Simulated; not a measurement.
Cd4TeSe3: competing structures

The calculation used DFT PBE, scalar-relativistic, plane waves, PAW. All cells share a 420 eV cutoff and Γ-centred k meshes spaced at most about 0.3 Å⁻¹ (2π included). No spin polarisation.

Formation energies are uncorrected and refer to the elements' standard structures at the same level.

All energies are static (0 K, no zero-point motion). Larger cells and other orderings weren't all tried, so the list isn't exhaustive. These runs have no spin–orbit coupling, which can matter for Te. Kohn–Sham gaps at this level usually fall short of measured ones. The missing spin–orbit coupling can work the other way here. The reference forms of Se and Te are held partly by dispersion forces, which this level lacks.

Invented guesses and database cells were relaxed alike, and ends that match in structure were merged. ΔE counts from the first row. Coordination counts Se or Te atoms around Cd (for each partner element, those within 1.25 times its shortest distance or 1.15 times the sum of covalent radii, where it is the nearest in units of that sum or under 1.3). The ends were matched against large subsets of the Crystallography Open Database and the Materials Project, so a missing match doesn't prove that a structure is unreported.

```tsv
#	reached from	type and space group	atoms	Å³/atom	coordination	ΔE (meV/atom)	gap on mesh (eV)	in databases
1	Te and Se ordered on zinc blende sites	I-42m (No. 121)	8	31.3	Cd 4	0	0.47	no match
2	a Materials Project cell	Pmm2 (No. 25)	8	31.3	Cd 4	1	0.33	Materials Project
3	Te and Se ordered on zinc blende sites	P-43m (No. 215)	8	31.3	Cd 4	3	0.43	no match
4	Te and Se ordered on wurtzite sites	P3m1 (No. 156)	8	31.3	Cd 4	7	0.07	no match
```

The first two are tied within the noise. The first: Space group I-42m (No. 121), tetragonal, a = 6.304 Å, c = 12.590 Å. Cd is surrounded by 3 Se at 2.69–2.70 Å and 1 Te at 2.84 Å; Te is surrounded by 4 Cd at 2.84 Å; around Se on a site of symmetry -42m lie 4 Cd at 2.69 Å; around Se on a site of symmetry -4 lie 4 Cd at 2.70 Å. Its energy over the elements is −0.583 eV/atom. Whether it is stable depends on the other phases of the system, which aren't compared here. It is an invented cell; the lowest one relaxed from a database has Te and Se ordered on zinc blende sites, space group Pmm2 (No. 25) and lies 1 meV/atom higher.

Space group I-42m (No. 121). a = 6.304 Å, b = 6.304 Å, c = 12.590 Å, α = 90.00°, β = 90.00°, γ = 90.00°
```
atom  site  symmetry       x       y       z
  Cd    8i       ..m  0.2396  0.2396  0.3707
  Te    2a      -42m  0.0000  0.0000  0.0000
  Se    2b      -42m  0.5000  0.5000  0.0000
  Se    4d      -4..  0.0000  0.5000  0.2500
```

The second: Space group Pmm2 (No. 25), orthorhombic, a = 4.461 Å, b = 8.926 Å, c = 6.279 Å. Cd on a site of symmetry m has 3 Se at 2.68–2.70 Å and 1 Te at 2.84 Å; Cd on a site of symmetry mm2 is surrounded by 4 Se at 2.70 Å; Te has 4 Cd at 2.83–2.84 Å; Se on a site of symmetry m has 4 Cd at 2.70 Å; 2 more sites not described. Counting Se or Te atoms around Cd, the first and the second both have Cd 4. Cells relaxed within their symmetry can be saddle points. Some types were kept out of the candidates beforehand, so the set may lack a known form.
